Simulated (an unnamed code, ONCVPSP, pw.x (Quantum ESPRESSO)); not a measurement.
**Si: does the ONCV potential hold in the solid?**

```
Element                 : Si (Z = 14)
Generator               : ONCVPSP 4.0.1.1 (patched build)
Type                    : optimised norm-conserving Vanderbilt (ONCV)
Functional              : PBE
Relativity              : scalar-relativistic
Frozen core             : [Ne]
Valence charge          : 4
Reference configuration : 3s2 3p2
Partial waves           : 3s: rc 1.55 bohr, ncon 4, nbas 7, qcut 3.3 1/bohr, 2 projectors, debl 0.5 Ha; 3p: rc 1.55 bohr, ncon 4, nbas 9, qcut 6 1/bohr, local; d scattering state at 0.1 Ha: rc 1.85 bohr, ncon 3, nbas 7, qcut 4.7 1/bohr, 2 projectors, debl 3.5 Ha
Local potential         : the p channel
Core correction         : Teter function, fcfact 5.75, rcfact 1.55
```

Atomic tests: cutoffs needed: 13 Ha and 35 Ha (the cutoffs (Ha) at which the residual kinetic energy of the hardest occupied pseudo-wave falls to 1 and 0.1 mHa per electron) The cutoffs count occupied waves only; projector 2 of the d channel, the hardest unoccupied one, needs 67 Ha at the loose tolerance.; ghost test: no bound ghost flagged; GHOST(+) flags only above 600 eV; largest excitation error: -129 meV (all-electron minus pseudo) for 3s1 3p0, out of 4 test configurations.

Crystal test: bcc Si in pw.x 7.5, no spin, 15³ k-points, Fermi–Dirac smearing 0.01 Ry, cutoffs 80/320 Ry. The reference is all-electron LAPW (unnamed code) with the same functional, mesh and smearing; V0 and B0 come from Birch–Murnaghan fits to the pressures at five volumes. Errors are pseudo minus all-electron; Δ is the rms difference of the E(V) curves that follow from these fits, minima aligned, over ±6 % about the mean V0. Mesh and smearing are coarse, so the numbers serve the comparison and aren't converged zero-temperature values; the lattice is a test structure that the element need not adopt.

| V (Å³/atom) | P all-electron (GPa) | P pseudo (GPa) |
| --- | --- | --- |
| 13.863 | 5.77 | 3.69 |
| 14.228 | 2.88 | 0.97 |
| 14.593 | 0.35 | -1.40 |
| 14.958 | -1.86 | -3.47 |
| 15.323 | -3.80 | -5.27 |

All-electron: a0 = 3.083 Å (V0 = 14.65 Å³/atom), B0 = 93.0 GPa.

Pseudopotential: mean pressure error (GPa): -1.76; a0 (Å): 3.063; a0 error (%): -0.63; B0 error (%): +1.8; Δ (meV/atom): 5.7. This is a poor potential for the solid.

Task: At the middle volume, how do free energy and pressure move when the wave cutoff is lowered (ecutrho kept at four times it)?

Result:

| cutoff (Ry) | shift of F (meV/atom) | shift of P (GPa) |
| --- | --- | --- |
| 36 | +22.1 | -0.26 |
| 48 | +15.3 | +0.06 |
| 64 | +5.9 | -0.08 |

The run at the middle volume (120 k-points, 6 iterations) took about 25 s on one core of a shared host (Neoverse-N1, 64 threads, 124 GiB, load 57).
